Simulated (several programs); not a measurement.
**What each method gives for MoOSe (Janus 1T monolayer)**

MoOSe (Janus 1T monolayer), relaxed with r2SCAN in the unnamed code, was computed with several methods. The sheet's in-plane cell has a = 3.120 Å, b = 3.120 Å (γ = 120.0°), and its outermost atoms lie 2.78 Å apart along the normal. Mo has 3 O at 2.06 Å and 3 Se at 2.53 Å; O has 3 Mo at 2.06 Å; Se has 3 Mo at 2.53 Å. All values are calculated for a non-magnetic cell, which may be hypothetical.

```
CELL_PARAMETERS angstrom
3.11952 0.00000 0.00000
-1.55976 2.70159 0.00000
0.00000 0.00000 29.71423
ATOMIC_POSITIONS crystal
Mo 0.00000 0.00000 0.31166
O 0.33333 0.66667 0.34529
Se 0.66667 0.33333 0.25171
```
The sheet repeats along a and b alone.

Gaps and times are for a single point on this cell. Times are rough, from shared hosts (Arm Neoverse V1), and each method has its own mesh and cell size. PM7 (MOPAC), GFN1-xTB (tblite), GFN2-xTB (tblite) treat a cluster of cells at its zone centre, which samples few k points: where these miss a band edge, the gap comes out too large for that reason alone. Gaps from k meshes are read at a limited set of points (mesh, symmetry points, PBE's band edges), so each method's own least gap may be somewhat smaller. xTB and the PM methods were fitted mostly to molecules, and can miss a solid's gap by electronvolts. Minimal bases can be far off for gaps. Times of the plane-wave ladder aren't listed, since it ran on unlike processors and cards. d marks a direct gap, i an indirect one (no mark: not told apart), a dash a value that wasn't computed or didn't pass its checks.

```csv
method,kind,gap (eV),atoms computed,processor time
GFN1-xTB (tblite),tight binding,0,cluster,–
GFN2-xTB (tblite),tight binding,0,cluster,–
LDA,semilocal,overlap 0.11,3,–
light PBE (260 eV and a coarse mesh),light plane-wave,overlap 0.06,3,4.1 s
PBE+SOC,semilocal,overlap 0.04,3,–
PBE/single zeta (GPAW),small basis,0.01,3,–
PBE,semilocal,overlap 0.10,3,–
HSE06+SOC,hybrid,0.18 i,3,–
r2SCAN,semilocal,overlap 0.14,3,–
PM7 (MOPAC),semi-empirical,3.11,cluster,–
```

With PBE and r2SCAN the bands overlap or touch, or nearly. Semilocal functionals can close a real gap, so this doesn't show a metal; small gaps of other methods may in turn close between the points read or with spin-orbit coupling, and the solid may be a semimetal.

Only the rows marked +SOC include spin-orbit coupling.
